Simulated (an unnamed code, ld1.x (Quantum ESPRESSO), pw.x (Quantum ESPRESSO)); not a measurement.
# What a changed setting does to a pw.x run (bcc S)

Potential: norm-conserving Troullier–Martins (Kleinman–Bylander form), ld1.x (Quantum ESPRESSO) 7.5, PBE; core [Ne], reference 3s2 3p4; waves: 3s (bound): rc 1.45 bohr; 3p (bound): rc 1.75 bohr; 3d channel at 0.05 Ry: rc 1.70 bohr; local part: all-electron potential smoothed inside 1.30 bohr (lloc = -1); core correction: a·sin(br)/r model core inside 1.50 bohr.

The reference run (k-mesh 15³, cutoffs 75/300 Ry, Fermi–Dirac 0.01 Ry, mixing_beta 0.4, conv_thr 1e-9, no spin) gives 0.46 GPa at 15.679 Å³/atom, where all-electron LAPW gives 0.88 GPa. This run, with its own iteration cap, changes ecutrho/ecutwfc to 1, a wrong or extreme entry chosen on purpose.

```
&control
  calculation='scf', prefix='x', pseudo_dir='./', outdir='./tmp', tstress=.true., disk_io='none'
/
&system
  ibrav=0, nat=1, ntyp=1, ecutwfc=75, ecutrho=75, nbnd=10,
  occupations='smearing', smearing='fd', degauss=0.01
/
&electrons
  conv_thr=1e-09, mixing_beta=0.4, electron_maxstep=70
/
ATOMIC_SPECIES
S 1.0 S.UPF
CELL_PARAMETERS angstrom
  -1.57671351 1.57671351 1.57671351
  1.57671351 -1.57671351 1.57671351
  1.57671351 1.57671351 -1.57671351
ATOMIC_POSITIONS crystal
S 0.0000 0.0000 0.0000
K_POINTS automatic
15 15 15 0 0 0
```

```bash
pw.x < S.scf.in > S.scf.out
```

Problem. How does the run end?

Solution. It stops with "set_cutoff: ecutrho <= ecutwfc?!?".

```
Error in routine set_cutoff (1):
     ecutrho <= ecutwfc?!?
```

The run took about 0.5 s on one core of a shared host (Intel(R) Xeon(R) Gold 6455B, 64 threads, 503 GiB, load 20).
